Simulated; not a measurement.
# Lattice vibrations of Cr$_{2}$C at Γ

Theory: DFT PBE, scalar-relativistic, plane waves, PAW. Cutoff 420 eV, 8×6×12 k-points (Γ-centred), Gaussian smearing of 0.10 eV. No spin polarisation. Phonons by linear response, acoustic sum rule imposed.

Relaxed structure:
```
CELL_PARAMETERS angstrom
4.31951 0.00000 0.00000
0.00000 4.82028 0.00000
0.00000 0.00000 2.82091
ATOMIC_POSITIONS crystal
Cr 0.73947 0.14951 0.50000
Cr 0.26053 0.85049 0.50000
Cr 0.76053 0.64951 0.00000
Cr 0.23947 0.35049 0.00000
C 0.50000 0.50000 0.50000
C 0.00000 0.00000 0.00000
```

It was reached by relaxing an invented guess, and it needn't be the stable form of this composition. In a metal, frequencies depend on the k mesh and the smearing, soft modes most.

(1) Is this structure stable against zone-centre distortions?

(2) List the optical modes at Γ (i marks imaginary ones).

Answers

(1) Yes, at Γ: no optical mode is imaginary. Strains and other wave vectors aren't tested by this run.

(2)
```tsv
frequency (meV)	degeneracy
21.9	1
22.9	1
26.7	1
28.0	1
30.0	1
33.2	1
33.4	1
42.4	1
52.5	1
79.6	1
82.0	1
84.5	1
85.6	1
89.6	1
91.7	1
```

Run time: the PBE phonon run behind this took 1.9 min of wall time on 3 threads of Arm Neoverse V2, with a peak memory of 1.7 GiB. Command: `dft run input.yaml --threads 3 --pin off --max-ram 7680MiB --backend cpu --events-out ev --progress --plain --runs-dir out`. The host was shared, and the program was a development build.
